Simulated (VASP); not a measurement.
Crystal: TaO2.

```
CELL_PARAMETERS angstrom
1.52804 0.88222 4.61985
-1.52804 0.88222 4.61985
0.00000 -1.76443 4.61985
ATOMIC_POSITIONS crystal
Ta 0.00000 0.00000 0.00000
O 0.25200 0.25200 0.25200
O 0.74800 0.74800 0.74800
```

The cell was built by a generator and needn't be a form met in nature.

Base run:

```yaml
Program: VASP 6.6.1
Functional: PBE
Potentials_or_basis: VASP PAW PBE potentials, release 64 (Ta_pv, O)
Cutoff: 520 eV
k_mesh: 7 × 7 × 7
Occupations: gaussian, width 0.05 eV
Spin: collinear spin, ferromagnetic start
Starting_moments: "[0.5, 0.0, 0.0] μB"
Hubbard_terms: Ta d U = 2 eV
```

Its results: band gap on the k mesh none (metal or under the smearing width); pressure 2.8 GPa; largest force 0.397 eV/Å.

Q: The run is repeated on the same cell with these changes: spin from collinear spin, ferromagnetic start to no spin polarisation; further incar settings from ALGO = Normal; EDIFF = 1e-06 to ALGO = Fast; EDIFF = 1e-07. What comes out?

A: Band gap on the k mesh none (metal or under the smearing width); pressure 2.3 GPa; largest force 0.250 eV/Å.

Caveats: an odd number of electrons without spin polarisation forces a metal (some runs); a magnetic or distorted state may lie lower (some runs); U without spin polarisation on a metal has little footing (some runs).

Not every run made on this cell is shown here.

Run times: of two timed runs behind this (PBE+U single point; inputs of 3 atoms), the shorter took 42 s of wall time and the longer 3.6 min, on one MPI rank of Intel Xeon 6975P-C (Granite Rapids). Launch command: `mpirun -np 1 vasp_std > vasp.out`. The hosts were shared with other jobs, which can slow a run.
